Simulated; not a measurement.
Suppose TiAs takes space group P4/mmm (No. 123), with Ti on 1a; As on 1c. The cell of TiAs is invented: sheets of the NaI type stacked in turn (elements of the layers in order: TiAs (NaI type), TiAs (NaI type)). A sheet's type names the database crystal that the layer was cut from.

Computed with an electronic-structure code, DFT PBE+D3(BJ), scalar-relativistic, plane waves, PAW. Cutoff 420 eV, Γ-centred mesh, Gaussian smearing, no spin polarisation.

Energies over the elements count from the elements' standard structures at the same level, with no fitted energy shifts.

**Question.** Which cell and coordinates does it relax to?

**Answer.**

Space group P4/mmm (No. 123). a = 3.586 Å, b = 3.586 Å, c = 2.809 Å, α = 90.00°, β = 90.00°, γ = 90.00°
```csv
atom,site,symmetry,x,y,z
Ti,1a,4/mmm,0.0000,0.0000,0.0000
As,1c,4/mmm,0.5000,0.5000,0.0000
```

Ti is surrounded by 4 As at 2.54 Å and 2 Ti at 2.81 Å; around As lie 4 Ti at 2.54 Å and 2 As at 2.81 Å. Another local minimum with the same sites may exist.

**Question.** Where does its energy lie, and is it a metal?

**Answer.** The energy over the elements is −0.24 eV/atom and the gap on the 16×16×20 mesh of the 2-atom cell is 0 eV (a metal).

The last run used Gaussian smearing of 0.10 eV. The cell is a metal run without spin; a magnetic state may lie lower. A structure relaxed within its symmetry needn't be a true minimum. Another cell of TiAs relaxed alike, in Cmmm, lies 0.44 eV/atom lower, so this cell isn't the stable form at this level.

Wall times with 2 atoms in the input, where recorded: PBE+D3(BJ) single point, 3 s; PBE+D3(BJ) cell relaxation (4 runs), 7.6 to 78 s each. They ran on one thread of Intel Xeon Platinum 8488C (Sapphire Rapids). Launch command: `dft run input.yaml --threads 1 --pin off --max-ram 2048MiB --backend cpu --events-out ev --progress --plain --runs-dir out`. Each time covers all that its run computed. The hosts were shared, so the times are rough. The program was a development build.
